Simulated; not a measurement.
Method: DFT PBE, scalar-relativistic, plane waves, PAW. Settings: cutoff 420 eV, Γ-centred meshes spaced at most about 0.3 Å⁻¹, and about 0.25 Å⁻¹ or finer for metals (2π included), Gaussian smearing. No spin polarisation in the final relaxations.

All energies are static (0 K, no zero-point motion).

Two forms of SiS3 were relaxed alike.

A.

```
CELL_PARAMETERS angstrom
2.41006 -5.71781 0.00000
2.41006 5.71781 0.00000
0.00000 0.00000 2.47783
ATOMIC_POSITIONS crystal
Si 0.50000 0.50000 0.00000
S 0.00000 0.00000 0.00000
S 0.27699 0.72301 0.00000
S 0.72301 0.27699 0.00000
```

B.

```
CELL_PARAMETERS angstrom
7.43883 0.00000 0.00000
-3.71942 6.44222 0.00000
0.00000 0.00000 3.17725
ATOMIC_POSITIONS crystal
Si 0.66667 0.33333 0.25000
Si 0.33333 0.66667 0.75000
S 0.40096 0.20048 0.75000
S 0.79952 0.20048 0.75000
S 0.79952 0.59904 0.75000
S 0.59904 0.79952 0.25000
S 0.20048 0.79952 0.25000
S 0.20048 0.40096 0.25000
```

Question: Which is lower in energy, and by how much?

Answer: B is lower, by 29 meV/atom. A has space group Cmmm (No. 65), 17.1 Å³/atom and no gap on its mesh; B has space group P6_3/mmc (No. 194), 19.0 Å³/atom and no gap. Counting S atoms around Si (those within 1.25 times the shortest such distance or 1.15 times the sum of covalent radii), A has Si 4 and B has Si 6. A holds Si–Si chains (shortest 2.48 Å); in B the shortest Si–Si distance is 3.18 Å. Even the lower one lies +0.20 eV/atom against the reference forms of the elements (uncorrected), so neither is stable at this level. Both come from invented guesses.

Weakly bound directions are ill-defined at this level, which has no dispersion term (P6_3/mmc), and this can change margins and order among such cells. Cells relaxed within their symmetry can be saddle points.

Of two of the runs behind this (PBE cell relaxation; inputs of 4 to 8 atoms), the shorter took 2.6 min of wall time and the longer 4.3 min, on one thread of Intel Xeon at 2.5 GHz (Skylake/Cascade Lake). Launch command: `dft run input.yaml --threads 1 --pin off --max-ram 2560MiB --backend cpu --events-out ev --progress --plain --runs-dir out`. The hosts were shared with other jobs. The program was a development build.
